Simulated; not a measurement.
Suppose Cd3TeS2 takes space group P4/mmm (No. 123), with Cd on 2h and 1a; Te on 1b; S on 2e.

Method: DFT PBE, scalar-relativistic, plane waves, PAW. Cutoff 420 eV, Γ-centred mesh, Gaussian smearing, no spin polarisation.

The zero of energy is the elements' standard structures at the same level; no fitted shifts are applied.

Question: Which cell and coordinates does it relax to?

Answer:

Space group P4/mmm (No. 123). a = 5.312 Å, b = 5.312 Å, c = 5.866 Å, α = 90.00°, β = 90.00°, γ = 90.00°
```csv
atom,site,symmetry,x,y,z
Cd,2h,4mm,0.5000,0.5000,0.7610
Cd,1a,4/mmm,0.0000,0.0000,0.0000
Te,1b,4/mmm,0.0000,0.0000,0.5000
S,2e,mmm.,0.0000,0.5000,0.5000
```

Around Cd on a site of symmetry 4mm lie 1 Cd at 2.80 Å, 1 Cd at 3.06 Å and 4 S at 3.07 Å; Cd on a site of symmetry 4/mmm is surrounded by 2 Te at 2.93 Å; around Te lie 4 S at 2.66 Å and 2 Cd at 2.93 Å; S has 2 Te at 2.66 Å and 4 Cd at 3.07 Å. Another local minimum with the same sites may exist.

Question: Where does its energy lie, and is it a metal?

Answer: The energy over the elements is +0.03 eV/atom and the gap on the 8×8×8 mesh of the 6-atom cell is 0 eV (a metal). The separate elements lie lower, so it is unstable against them.

The last run used Gaussian smearing of 0.10 eV. For metals, differences of a few meV/atom aren't resolved. These runs have no spin–orbit coupling, which can matter for Te. The reference forms of S and Te are held partly by dispersion forces, which this level lacks. A structure relaxed within its symmetry needn't be a true minimum. Another cell of Cd3TeS2 relaxed alike, in P-3m1, lies 0.44 eV/atom lower, so this cell isn't the stable form at this level.

Wall-clock times with 6 atoms in the input, where recorded: PBE single point, 14 s; PBE cell relaxation (4 runs), 79 s to 5.3 min each. They ran on one thread of AMD EPYC (Zen 3). Launch command: `dft run input.yaml --threads 1 --pin off --max-ram 2560MiB --backend cpu --events-out ev --progress --plain --runs-dir out`. This isn't a like-for-like benchmark. The hosts were shared with other jobs. The program was a development build.
